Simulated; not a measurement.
## What a trial cell of CrSn₃ relaxes into

Theory: DFT PBE, scalar-relativistic, plane waves, PAW. Cutoff 420 eV, Γ-centred k mesh, Gaussian smearing, no spin polarisation in the final step.

CrSn₃ was placed on the ReO3 structure type (Pm-3m, No. 221), with Cr in place of Re, Sn in place of O, at a guessed volume.

```
Cr Sn
1.0
     4.82426    0.00000    0.00000
     0.00000    4.82426    0.00000
     0.00000    0.00000    4.82426
Cr Sn
1 3
Direct
  0.00000 0.00000 0.00000
  0.50000 0.00000 0.00000
  0.00000 0.50000 0.00000
  0.00000 0.00000 0.50000
```

Steps on the 4×4×4 mesh (4 atoms). 4 of 4 steps are shown, and the free energy counts from the last. Trial steps that were taken back and renewals of the plane-wave basis can be among the rows.

```csv
step,ΔF (meV/atom),V (Å³/atom),P (GPa)
1,92.8,28.07,9.08
2,3.6,32.38,-1.10
3,1.3,31.85,-0.22
4,0.0,31.85,-0.19
```

A final relaxation ran on a 6×6×6 mesh. The relaxed crystal, Pm-3m (No. 221):

```
Cr Sn
1.0
     5.02616    0.00000    0.00000
     0.00000    5.02616    0.00000
     0.00000    0.00000    5.02616
Cr Sn
1 3
Direct
  0.00000 0.00000 0.00000
  0.50000 0.00000 0.00000
  0.00000 0.50000 0.00000
  0.00000 0.00000 0.50000
```

```
Volume per atom          : 31.74 Å³
Density                  : 5.34 g/cm³
Energy over the elements : 0.214 eV/atom
Gap on the 6×6×6 mesh    : 0.77 eV
```

Formation energies are uncorrected and refer to the elements' standard structures at the same level.

The final run used a 6×6×6 mesh on its 4-atom cell and 0.02 eV smearing.

Symmetry constrained the relaxation, so the result can be a saddle point.

Cost: 3 runs of about 0.42 core-minutes in all, on Intel Xeon 6975P-C (Granite Rapids) (shared hosts).